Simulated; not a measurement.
# Site preference of C in place of Si in random diamond-structure alloy of Si and Ge (64 atoms)

Aim: make C in place of Si at several sites of random diamond-structure alloy of Si and Ge (64 atoms), relax each, and compare their energies.

Program: an electronic-structure code. Level of theory: Kohn-Sham DFT, PBE, PAW (set soft_1), plane waves. Results are calculated unless marked as measured.

**1. Starting point**

The cell holds 64 atoms: 33 Si and 31 Ge. Its edges and angles: a = 11.082 Å, b = 11.082 Å, c = 11.082 Å, α = 90.0°, β = 90.0°, γ = 90.0°. It derives from Si (diamond-structure) and Ge, repeated 2×2×2. Diamond-structure Si, 2 x 2 x 2 conventional cells, 31 of 64 Si sites given to Ge at random (x = 0.484), lattice by Vegard's rule (a = 5.541 Å); minimised with a classical potential.

Limits known from the start: The Brillouin zone is sampled at Γ only, in a cell whose shortest periodic width is 11 Å.

**2. Single point at the start**

A single point comes first, to see the forces before anything moves.

input.yaml reads:

```yaml
crystal:
  lattice:
    - [11.082, 0.0, 0.0]
    - [0.0, 11.082, 0.0]
    - [0.0, 0.0, 11.082]
  atoms:
    - { symbol: Si, position: [0.99986, 0.00077, 0.00114] }
    - { symbol: Si, position: [0.12467, 0.12414, 0.12452] }
    - { symbol: Si, position: [0.00099, 0.24667, 0.2473] }
    - { symbol: Ge, position: [0.12489, 0.3697, 0.37452] }
    - { symbol: Si, position: [0.2486, 0.00279, 0.25047] }
    - { symbol: Si, position: [0.37333, 0.12268, 0.3763] }
    - { symbol: Si, position: [0.24792, 0.25008, 0.00258] }
    - { symbol: Si, position: [0.37433, 0.37226, 0.12411] }
    - { symbol: Ge, position: [0.00275, 0.00123, 0.49943] }
    - { symbol: Si, position: [0.12609, 0.12637, 0.62441] }
    - { symbol: Ge, position: [0.9995, 0.24914, 0.75061] }
    - { symbol: Si, position: [0.12756, 0.37308, 0.87517] }
    - { symbol: Ge, position: [0.24863, 0.99862, 0.74895] }
    - { symbol: Ge, position: [0.37408, 0.12431, 0.87846] }
    - { symbol: Si, position: [0.25019, 0.24542, 0.49972] }
    - { symbol: Ge, position: [0.37199, 0.37383, 0.62461] }
    - { symbol: Ge, position: [0.00052, 0.49784, 0.99823] }
    - { symbol: Ge, position: [0.1261, 0.62714, 0.12278] }
    - { symbol: Ge, position: [0.99975, 0.75448, 0.24911] }
    - { symbol: Si, position: [0.12849, 0.87665, 0.37449] }
    - { symbol: Ge, position: [0.25137, 0.49834, 0.24883] }
    - { symbol: Ge, position: [0.3753, 0.62709, 0.37622] }
    - { symbol: Si, position: [0.24855, 0.75349, 0.99813] }
    - { symbol: Ge, position: [0.37345, 0.87782, 0.12353] }
    - { symbol: Ge, position: [0.99828, 0.49744, 0.50123] }
    - { symbol: Ge, position: [0.12773, 0.62565, 0.62536] }
    - { symbol: Ge, position: [0.00114, 0.75214, 0.75278] }
    - { symbol: Si, position: [0.12395, 0.87723, 0.87864] }
    - { symbol: Si, position: [0.24865, 0.49799, 0.7518] }
    - { symbol: Ge, position: [0.37269, 0.62604, 0.8751] }
    - { symbol: Si, position: [0.25059, 0.75373, 0.49964] }
    - { symbol: Si, position: [0.37564, 0.87598, 0.62169] }
    - { symbol: Si, position: [0.50168, 0.99856, 0.99869] }
    - { symbol: Ge, position: [0.62656, 0.12267, 0.12376] }
    - { symbol: Ge, position: [0.49902, 0.24935, 0.25185] }
    - { symbol: Si, position: [0.62739, 0.37468, 0.37471] }
    - { symbol: Si, position: [0.75006, 0.99739, 0.24962] }
    - { symbol: Ge, position: [0.87365, 0.1259, 0.37284] }
    - { symbol: Si, position: [0.7525, 0.24661, 0.99849] }
    - { symbol: Ge, position: [0.87372, 0.37204, 0.12583] }
    - { symbol: Si, position: [0.49845, 0.99898, 0.49754] }
    - { symbol: Ge, position: [0.6265, 0.12269, 0.62276] }
    - { symbol: Ge, position: [0.50019, 0.24898, 0.75026] }
    - { symbol: Ge, position: [0.62882, 0.3747, 0.87529] }
    - { symbol: Si, position: [0.75001, 0.00089, 0.75421] }
    - { symbol: Si, position: [0.87546, 0.12252, 0.87687] }
    - { symbol: Si, position: [0.75016, 0.2522, 0.49916] }
    - { symbol: Si, position: [0.87159, 0.37385, 0.62601] }
    - { symbol: Ge, position: [0.50087, 0.50025, 0.00313] }
    - { symbol: Si, position: [0.62837, 0.62595, 0.12562] }
    - { symbol: Ge, position: [0.50298, 0.75191, 0.24919] }
    - { symbol: Si, position: [0.62453, 0.87892, 0.37464] }
    - { symbol: Si, position: [0.74717, 0.49861, 0.24885] }
    - { symbol: Ge, position: [0.87251, 0.62424, 0.37303] }
    - { symbol: Si, position: [0.74832, 0.75261, 0.00196] }
    - { symbol: Si, position: [0.87337, 0.87787, 0.12287] }
    - { symbol: Ge, position: [0.5029, 0.49956, 0.50067] }
    - { symbol: Si, position: [0.6261, 0.6241, 0.62689] }
    - { symbol: Ge, position: [0.50167, 0.75259, 0.74878] }
    - { symbol: Si, position: [0.62669, 0.87664, 0.87673] }
    - { symbol: Si, position: [0.74993, 0.50009, 0.74725] }
    - { symbol: Ge, position: [0.87113, 0.6255, 0.87535] }
    - { symbol: Ge, position: [0.74636, 0.75136, 0.50028] }
    - { symbol: Ge, position: [0.87379, 0.87766, 0.627] }
kpoints:
  mp_grid: { grid: [1, 1, 1] }
hamiltonian:
  xc: pbe
  pseudopotentials: { kind: paw, paw: { folder: soft_1 } }
scf:
  occupations: { method: gaussian, width: 0.025 }
output:
  forces: true
```

Started as:

```bash
> dft run input.yaml --threads 4 --pin off --max-ram 8192MiB --backend cpu --events-out ev --progress --plain --runs-dir out
```

Numbers of over 12 decimals in the logs are rounded to 6 here.

Log:

```text
Engine: dft, aarch64-unknown-linux-gnu
Pseudopotentials: kind: paw
Pseudopotential: Si, paw, valence charge 4, recommended cutoff 420 eV (normal), soft_1/Si.paw
Pseudopotential: Ge, paw, valence charge 14, recommended cutoff 420 eV (normal), soft_1/Ge.paw
[... 5 lines on functional and potentials left out ...]
Crystal: 64 atoms, lattice volume = 1360.988 Å³
Basis set: ecut = 420 eV, 26745 PW (Γ), exchange–correlation on 150×150×150 points (8 copies of the dense FFT grid, shifted against one another)
Bands: 347, of which v1, the nominal top of the filled ones, is band 283 counted from 1 (282 counted from 0)
Symmetry: 1 space group operations
Space group: P1 (ITA 1), of the structure as read, at distance tolerance 1.1e-4 Å
k-points: 1
[... 5 lines on functional and potentials left out ...]
Initial density: superposition of atomic densities (chi_scale 0.1, normalization cell, long waves kept (reshape's long-wave potential 0.12 eV rms))
Initial wavefunctions: pseudopotential atomic-orbital guess
Functional: x = pbe(κ = 0.804, μ = 0.219515), c = pbe(β = 0.066725)
SCF iter   1: F=—  HF=-154121.733625 eV  |F-HF|=—  |Δ(HF+E_count)|=         —  Δρ=4.44e-2  dr2=2.58e1  ethr=3.10e-3  ⟨swp⟩=6.0  Hψ=1339  notcnv=0  defer=32
preconditioner: auto → Resta (q_TF=auto, 2.357 Å⁻¹)  ε∞=4.9  [insulator: Δε(μ)=0.483 eV  Ē_g=8.153 eV  σ=0.025 eV  W_gap=1.00  n_scr=304 (ndim 8)  ℏωp=16.1 eV  f_vac=0.000  D(μ)=0.00/eV (n_scr^D=0)  ε∞_Penn≈4.9]
SCF iter   2: F=—  HF=-154118.679385 eV  |F-HF|=—  |Δ(HF+E_count)|=    3.05e0  Δρ=2.67e-2  dr2=9.19e0  ethr=3.10e-3  ⟨swp⟩=2.0  Hψ=409  notcnv=0  defer=55
SCF iter   3: F=—  HF=-154117.272547 eV  |F-HF|=—  |Δ(HF+E_count)|=    1.41e0  Δρ=3.47e-3  dr2=2.93e-1  ethr=1.62e-3  ⟨swp⟩=3.0  Hψ=386  notcnv=0  defer=55
SCF iter   4: F=—  HF=-154117.283128 eV  |F-HF|=—  |Δ(HF+E_count)|=   1.06e-2  Δρ=1.94e-3  dr2=6.24e-2  ethr=5.18e-5  ⟨swp⟩=4.0  Hψ=593  notcnv=0  defer=36
automatic band count: iteration 4 solves 328 bands in place of 347: the levels show a gap, and the empty bands left out lie too high to hold charge; the band table lists the bands solved (type scf.n_extra_bands for more)
SCF iter   5: F=—  HF=-154117.308077 eV  |F-HF|=—  |Δ(HF+E_count)|=   2.49e-2  Δρ=9.07e-4  dr2=1.27e-2  ethr=1.10e-5  ⟨swp⟩=2.0  Hψ=584  notcnv=0  defer=36
SCF iter   6: F=—  HF=-154117.329114 eV  |F-HF|=—  |Δ(HF+E_count)|=   2.10e-2  Δρ=1.76e-4  dr2=8.52e-4  ethr=2.24e-6  ⟨swp⟩=2.0  Hψ=429  notcnv=0  defer=36
SCF iter   7: F=—  HF=-154117.330250 eV  |F-HF|=—  |Δ(HF+E_count)|=   1.14e-3  Δρ=4.01e-5  dr2=1.80e-5  ethr=1.51e-7  ⟨swp⟩=2.0  Hψ=575  notcnv=0  defer=36
SCF iter   8: F=—  HF=-154117.329649 eV  |F-HF|=—  |Δ(HF+E_count)|=   6.01e-4  Δρ=1.49e-5  dr2=2.62e-6  ethr=3.17e-9  ⟨swp⟩=2.0  Hψ=611  notcnv=0  defer=36
SCF iter   9: F=—  HF=-154117.329652 eV  |F-HF|=—  |Δ(HF+E_count)|=   2.57e-6  Δρ=6.09e-6  dr2=3.26e-7  ethr=4.62e-10  ⟨swp⟩=2.0  Hψ=575  notcnv=0  defer=36
SCF iter  10: F=-154117.329653 eV  HF=-154117.329653 eV  |F-HF|=5.09e-8  |Δ(HF+E_count)|=   1.67e-6  Δρ=1.17e-6  dr2=2.86e-8  ethr=1.77e-11  ⟨swp⟩=4.0  Hψ=1025  notcnv=0
SCF 1 converged in 10 iterations: F = -154117.329653 eV  dr2 = 2.86e-8
  greatest PAW one-centre occupation: 0.998 electrons in one spin orbital (limit 2), on the Ge atom at site 42 (counted from 0), in its partial waves of l = 2
SCF converged after 10 iterations
Free energy (F): -154117.329653 eV
Harris-Foulkes:  -154117.329653 eV  (|F-HF|=5.09e-8)
Internal energy: -154117.329653 eV  (E = F + TS)
E sigma→0 (E₀):  -154117.329653 eV
Fermi energy:    7.698607 eV
--- Per-component energies (eV) ---
  E_band       = -4683.027752
  E_kinetic    = 4238.715879
  E_local      = -84356.863989  (includes V_loc(G=0)·N_el)
  E_nonlocal   = 7523.617728
  E_hartree    = 40325.875719
  E_xc         = -4078.957175
  E_vxc        = -3589.298647  (∫ρ·V_xc dr)
  E_paw        = -79329.928306  (= ΣΔE_a)
  E_vpaw       = -9150.948567  (= ΣTr[D̂ρ^β])
  E_aug_tail   = 0.001972  (compensation charges beyond the density's cutoff)
  E_ewald      = -38439.791482
  E_smearing   = -0.000000  (= −TS)
  E_closure    = 0.000000  (closes the sum)
  Σ components = -154117.329653   (vs F -154117.329653, Δ=0.00e0)
--- Forces (eV/Å), atoms counted from 1 ---
  atom   1  Si    -0.01876279    -0.02359702    -0.00743334
  atom   2  Si    -0.04970924     0.06891161     0.06225217
  atom   3  Si     0.01041249    -0.02722401    -0.02724632
  atom   4  Ge     0.02119472    -0.16967332    -0.01611906
  atom   5  Si    -0.00601855    -0.02567606     0.05383056
  atom   6  Si    -0.07743193    -0.02328556     0.05254612
  atom   7  Si     0.02584361     0.04066101    -0.01093923
  atom   8  Si    -0.06925426    -0.00135399     0.00173602
  atom   9  Ge     0.15635106     0.00904984     0.00442636
  atom  10  Si     0.06188132     0.00434079    -0.07886173
  atom  11  Ge     0.01188946     0.02226067    -0.03058068
  atom  12  Si     0.03728665     0.04112665     0.02698559
  atom  13  Ge    -0.06609459    -0.04762081    -0.05951829
  atom  14  Ge     0.01373145    -0.00208863     0.13391782
[...]
atom  63  Ge    -0.14659680     0.00704592     0.03077685
  atom  64  Ge    -0.05394720     0.05486841     0.08707237
  max |Σ_I F_I| component: 1.99e-5 eV/Å
```

The job ended after 11 s (4 threads of Arm Neoverse V2, shared host; peak memory 1.5 GiB; 41 s of CPU time).

The r.m.s. force at the start is 0.057 eV/Å.

**3. Relaxation**

With the cell held, the atoms are moved downhill towards a nearby minimum.

input.yaml reads:

```yaml
crystal:
  lattice:
    - [11.082, 0.0, 0.0]
    - [0.0, 11.082, 0.0]
    - [0.0, 0.0, 11.082]
  atoms:
    [... the 64 atom lines of step 2 ...]
kpoints:
  mp_grid: { grid: [1, 1, 1] }
hamiltonian:
  xc: pbe
  pseudopotentials: { kind: paw, paw: { folder: soft_1 } }
scf:
  occupations: { method: gaussian, width: 0.025 }
output:
  forces: true
relax:
  f_tol: 0.05
  max_steps: 120
```

Log:

```text
[...]
Crystal: 64 atoms, lattice volume = 1360.988 Å³
Basis set: ecut = 420 eV, 26745 PW (Γ), exchange–correlation on 150×150×150 points (8 copies of the dense FFT grid, shifted against one another)
Bands: 347, of which v1, the nominal top of the filled ones, is band 283 counted from 1 (282 counted from 0)
Symmetry: 1 space group operations
[...]
k-points: 1
[...]
SCF iter   1: F=—  HF=-154121.733626 eV  |F-HF|=—  |Δ(HF+E_count)|=         —  Δρ=4.44e-2  dr2=2.58e1  ethr=3.10e-3  ⟨swp⟩=6.0  Hψ=1339  notcnv=0  defer=32
[...]
SCF iter   7: F=—  HF=-154117.329579 eV  |F-HF|=—  |Δ(HF+E_count)|=   1.13e-3  Δρ=4.04e-5  dr2=1.88e-5  ethr=1.53e-7  ⟨swp⟩=2.0  Hψ=575  notcnv=0  defer=55
SCF iter   8: F=-154117.329648 eV  HF=-154117.329649 eV  |F-HF|=9.14e-7  |Δ(HF+E_count)|=   6.98e-5  Δρ=1.48e-5  dr2=2.62e-6  ethr=3.32e-9  ⟨swp⟩=4.0  Hψ=932  notcnv=0
SCF 1 converged in 8 iterations: F = -154117.329648 eV  dr2 = 2.62e-6
[...]
relax step   1: F+E_penalty+E_count = -154117.32964786 eV  Δ(F+E_penalty+E_count) = +0.000e0 eV  max|allowed force component| = 1.697e-1 eV/Å  Δτ_max = 0.0000 Å  (8 SCF iters, dr2 threshold 6.25e-5 eV, accepted)
[...]
iter 1 solved again at ethr=1.37e-6 eV; its pass at ethr=3.10e-3 eV (dr2=7.74e-3 eV) is discarded
SCF iter   1: F=—  HF=-154117.355337 eV  |F-HF|=—  |Δ(HF+E_count)|=         —  Δρ=1.04e-3  dr2=8.77e-3  ethr=1.37e-6  ⟨swp⟩=2.0  Hψ=922  notcnv=0  defer=55
[...]
SCF iter   6: F=—  HF=-154117.353755 eV  |F-HF|=—  |Δ(HF+E_count)|=   1.05e-6  Δρ=3.27e-6  dr2=2.02e-7  ethr=1.92e-10  ⟨swp⟩=2.0  Hψ=574  notcnv=0  defer=55
SCF iter   7: F=-154117.353755 eV  HF=-154117.353755 eV  |F-HF|=9.31e-9  |Δ(HF+E_count)|=   2.38e-7  Δρ=8.50e-7  dr2=2.68e-8  ethr=1.77e-11  ⟨swp⟩=4.0  Hψ=1002  notcnv=0
SCF 2 converged in 7 iterations: F = -154117.353755 eV  dr2 = 2.68e-8
relax step   2: F+E_penalty+E_count = -154117.35375484 eV  Δ(F+E_penalty+E_count) = -2.411e-2 eV  max|allowed force component| = 3.341e-2 eV/Å  Δτ_max = 0.0203 Å  (7 SCF iters, accepted)
SCF converged after 7 iterations
Free energy (F): -154117.353755 eV
[...]
Internal energy: -154117.353755 eV  (E = F + TS)
E sigma→0 (E₀):  -154117.353755 eV
Fermi energy:    7.687833 eV
[...]
Σ components = -154117.353755   (vs F -154117.353755, Δ=0.00e0)
--- Forces (eV/Å), atoms counted from 1 ---
  atom   1  Si    -0.00090926     0.00330864    -0.01560798
  atom   2  Si    -0.02897239     0.01504067     0.01530197
  atom   3  Si     0.01053671    -0.00890589    -0.00502185
  atom   4  Ge    -0.01267418    -0.00233264     0.00389766
[...]
atom  64  Ge     0.00513200    -0.00346213     0.01001232
  max |Σ_I F_I| component: 8.15e-6 eV/Å
--- Relaxed structure (2 steps of the walk, 2 accepted, 0 SCFs on fresh bases) ---
  F+E_penalty+E_count = -154117.35375484 eV   max|allowed force component| = 3.341e-2 eV/Å
  atoms:
    - { symbol: Si, position: [0.999360, 0.000728745, 0.00171697] }
    - { symbol: Si, position: [0.124323, 0.124447, 0.124813] }
    - { symbol: Si, position: [0.000638334, 0.246261, 0.246993] }
    - { symbol: Ge, position: [0.125100, 0.367890, 0.374316] }
[...]
- { symbol: Ge, position: [0.873755, 0.878318, 0.628062] }
```

Run time: 18 s. Hardware: 4 threads; peak memory 1.5 GiB.

The relaxation converged after 2 steps, 0.0241 eV below its start, with a largest force component of 0.033 eV/Å.

**4. Single point at the relaxed geometry**

The electronic structure is read at the final geometry, in a run of its own.

input.yaml reads:

```yaml
crystal:
  lattice:
    - [11.082, 0.0, 0.0]
    - [0.0, 11.082, 0.0]
    - [0.0, 0.0, 11.082]
  atoms:
    - { symbol: Si, position: [0.99936, 0.00073, 0.00172] }
    - { symbol: Si, position: [0.12432, 0.12445, 0.12481] }
    - { symbol: Si, position: [0.00064, 0.24626, 0.24699] }
    - { symbol: Ge, position: [0.1251, 0.36789, 0.37432] }
    - { symbol: Si, position: [0.24843, 0.00283, 0.25043] }
    - { symbol: Si, position: [0.3725, 0.12242, 0.37659] }
    [... 52 atom lines left out ...]
    - { symbol: Ge, position: [0.50206, 0.75268, 0.74817] }
    - { symbol: Si, position: [0.62661, 0.87643, 0.87715] }
    - { symbol: Si, position: [0.74992, 0.50009, 0.74668] }
    - { symbol: Ge, position: [0.87008, 0.62549, 0.87521] }
    - { symbol: Ge, position: [0.74544, 0.75205, 0.50079] }
    - { symbol: Ge, position: [0.87376, 0.87832, 0.62806] }
kpoints:
  mp_grid: { grid: [1, 1, 1] }
hamiltonian:
  xc: pbe
  pseudopotentials: { kind: paw, paw: { folder: soft_1 } }
scf:
  occupations: { method: gaussian, width: 0.025 }
output:
  forces: true
  stress: true
  populations: intrinsic
  dos:
    method: { smearing: { sigma: 0.15 } }
    de: 0.1
    projected: { site_lists: { Ge: [Ge], Si: [Si] } }
  eigenvalues: true
  write_density: true
  write_potential: true
  volumetric_format: npy
```

Log:

```text
[...]
Crystal: 64 atoms, lattice volume = 1360.988 Å³
Basis set: ecut = 420 eV, 26745 PW (Γ), exchange–correlation on 150×150×150 points (8 copies of the dense FFT grid, shifted against one another)
Bands: 347, of which v1, the nominal top of the filled ones, is band 283 counted from 1 (282 counted from 0)
Symmetry: 1 space group operations
[...]
k-points: 1
[...]
SCF iter   1: F=—  HF=-154121.807888 eV  |F-HF|=—  |Δ(HF+E_count)|=         —  Δρ=4.45e-2  dr2=2.59e1  ethr=3.10e-3  ⟨swp⟩=6.0  Hψ=1333  notcnv=0  defer=33
[...]
SCF iter  10: F=-154117.353757 eV  HF=-154117.353757 eV  |F-HF|=6.03e-8  |Δ(HF+E_count)|=   1.72e-6  Δρ=1.24e-6  dr2=3.19e-8  ethr=1.77e-11  ⟨swp⟩=21.0  Hψ=2734  notcnv=0
SCF 1 converged in 10 iterations: F = -154117.353757 eV  dr2 = 3.19e-8
[...]
SCF converged after 10 iterations
Free energy (F): -154117.353757 eV
[...]
Internal energy: -154117.353757 eV  (E = F + TS)
E sigma→0 (E₀):  -154117.353757 eV
Fermi energy:    7.687806 eV
[...]
--- Forces (eV/Å), atoms counted from 1 ---
  atom   1  Si    -0.00138478     0.00298033    -0.01560529
  atom   2  Si    -0.02813540     0.01481442     0.01546701
  atom   3  Si     0.01058680    -0.00852026    -0.00450368
  atom   4  Ge    -0.01271826    -0.00298125     0.00359310
  atom   5  Si     0.00180612     0.00264705     0.01693643
  atom   6  Si     0.00188607    -0.00495777     0.01773196
  atom   7  Si     0.00968947     0.00603152    -0.00044099
  atom   8  Si     0.00079098     0.00290162    -0.00280340
  atom   9  Ge     0.00996676     0.00219533     0.00218857
  atom  10  Si     0.00633947     0.01397728    -0.02015905
  atom  11  Ge    -0.00199667    -0.00441086     0.00149852
  atom  12  Si    -0.00142980     0.01650964    -0.00946223
  atom  13  Ge    -0.00868545     0.00421374    -0.00025652
  atom  14  Ge     0.01643760     0.00370391     0.00732886
[...]
atom  63  Ge    -0.00339605    -0.00810712     0.00035719
  atom  64  Ge     0.00457022    -0.00368389     0.01059844
  max |Σ_I F_I| component: 1.83e-5 eV/Å
--- Stress (GPa, compression-positive) ---
        2.844853      -0.000570       0.019211
       -0.000570       2.913644       0.046835
        0.019211       0.046835       2.931583
  P = ⅓ Tr σ = 2.8967 GPa (28.967 kbar)
--- Band table (eV) ---
[...]
--- intrinsic populations: 64 sites ---
  site symbol       q [e]
     0     Si      4.0047
     1     Si      4.0030
     2     Si      3.9173
[...]
63     Ge     14.0263
  spilling = -0.000000 (of n_electrons = 566.000000)
```

Elapsed: 18 s, on 4 threads; peak memory 1.6 GiB; 68 s of CPU time.

Numbers from this run:

```
free energy                                      : -154117.3538 eV
free energy per atom                             : -2408.0837 eV/atom
SCF cycles                                       : 10
pressure                                         : 2.897 GPa
r.m.s. force component                           : 0.0092 eV/Å
longest force                                    : 0.03536 eV/Å
Fermi energy                                     : 7.688 eV
gap (highest filled to lowest empty level) : 0.398 eV
```

(Continued in part 2 of 2.)

[Logs are printed without paths, hosts, clocks, repeated set-up lines and the standing remarks that a program may print on its own settings, such as how far it seeks lower states.]

[Hosts, paths, dates, database ids (printed as entryN), source tags and the programs' standing remarks are cut or masked in the printed files.]
